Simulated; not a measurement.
Theory: DFT PBE, scalar-relativistic, plane waves, PAW. All cells share a 420 eV cutoff and Γ-centred k meshes spaced at most about 0.3 Å⁻¹ (about 0.25 or finer for metals, 2π included). No spin polarisation in the final relaxations.

All energies are static (0 K, no zero-point motion). All come from trial cells, and lower structures may exist.

Question: These unrelaxed guesses for Sn₂ClF₃ are each relaxed within their symmetry. Order them by the energy at which they end, lowest first.
1.

```cif
data_structure
_symmetry_space_group_name_H-M 'R-3m:H'
_symmetry_Int_Tables_number 166
_cell_length_a 5.6832
_cell_length_b 5.6832
_cell_length_c 12.4503
_cell_angle_alpha 90.000
_cell_angle_beta 90.000
_cell_angle_gamma 120.000
_cell_volume 348.25
loop_
_atom_site_label
_atom_site_type_symbol
_atom_site_symmetry_multiplicity
_atom_site_Wyckoff_symbol
_atom_site_fract_x
_atom_site_fract_y
_atom_site_fract_z
_atom_site_occupancy
Sn1 Sn 6 c 0.33333 0.66667 0.29435 1
Cl1 Cl 3 a 0.00000 0.00000 0.00000 1
F1 F 9 d 0.83333 0.16667 0.16667 1
```

2.

```cif
data_structure
_symmetry_space_group_name_H-M 'R-3m:H'
_symmetry_Int_Tables_number 166
_cell_length_a 5.6699
_cell_length_b 5.6699
_cell_length_c 14.1012
_cell_angle_alpha 90.000
_cell_angle_beta 90.000
_cell_angle_gamma 120.000
_cell_volume 392.59
loop_
_atom_site_label
_atom_site_type_symbol
_atom_site_symmetry_multiplicity
_atom_site_Wyckoff_symbol
_atom_site_fract_x
_atom_site_fract_y
_atom_site_fract_z
_atom_site_occupancy
Sn1 Sn 6 c 0.00000 0.00000 0.87742 1
Cl1 Cl 3 b 0.66667 0.33333 0.83333 1
F1 F 9 e 0.00000 0.50000 0.00000 1
```

3.

```cif
data_structure
_symmetry_space_group_name_H-M 'P4/mmm'
_symmetry_Int_Tables_number 123
_cell_length_a 3.3538
_cell_length_b 3.3538
_cell_length_c 10.1542
_cell_angle_alpha 90.000
_cell_angle_beta 90.000
_cell_angle_gamma 90.000
_cell_volume 114.22
loop_
_atom_site_label
_atom_site_type_symbol
_atom_site_symmetry_multiplicity
_atom_site_Wyckoff_symbol
_atom_site_fract_x
_atom_site_fract_y
_atom_site_fract_z
_atom_site_occupancy
Sn1 Sn 2 h 0.50000 0.50000 0.32482 1
Cl1 Cl 1 c 0.50000 0.50000 0.00000 1
F1 F 2 g 0.00000 0.00000 0.83907 1
F2 F 1 b 0.00000 0.00000 0.50000 1
```

4.

```cif
data_structure
_symmetry_space_group_name_H-M 'P6/mmm'
_symmetry_Int_Tables_number 191
_cell_length_a 5.8835
_cell_length_b 5.8835
_cell_length_c 3.9154
_cell_angle_alpha 90.000
_cell_angle_beta 90.000
_cell_angle_gamma 120.000
_cell_volume 117.38
loop_
_atom_site_label
_atom_site_type_symbol
_atom_site_symmetry_multiplicity
_atom_site_Wyckoff_symbol
_atom_site_fract_x
_atom_site_fract_y
_atom_site_fract_z
_atom_site_occupancy
Sn1 Sn 2 c 0.66667 0.33333 0.00000 1
Cl1 Cl 1 a 0.00000 0.00000 0.00000 1
F1 F 3 g 0.00000 0.50000 0.50000 1
```

Answer: 1 (ends in R-3m, 0 meV/atom), 4 (ends in P6/mmm, 151 meV/atom), 3 (ends in P4/mmm, 295 meV/atom), 2 (ends in R-3m, 0.73 eV/atom).

No dispersion correction is applied, so the spacing and binding between layers, chains or molecules are poorly described (R-3m at 26.8 Å³/atom, R-3m at 20.0 Å³/atom), and this can change margins and order among such cells. Cells relaxed within their symmetry can be saddle points. The part of the Crystallography Open Database at hand lists Sn2ClF3 in space group No. 19, which no cell shown has. Some candidate types were left out of the draw beforehand, so a known form may be missing.

Cost: 4 of the runs behind this (PBE cell relaxation; inputs of 6 atoms) needed 28 s to 3.2 min of wall time each, on one thread of Intel Xeon Platinum 8259CL (Skylake/Cascade Lake). Launch command: `dft run input.yaml --threads 1 --pin off --max-ram 2560MiB --backend cpu --events-out ev --progress --plain --runs-dir out`. The hosts were shared, so the times are rough. The program was a development build.
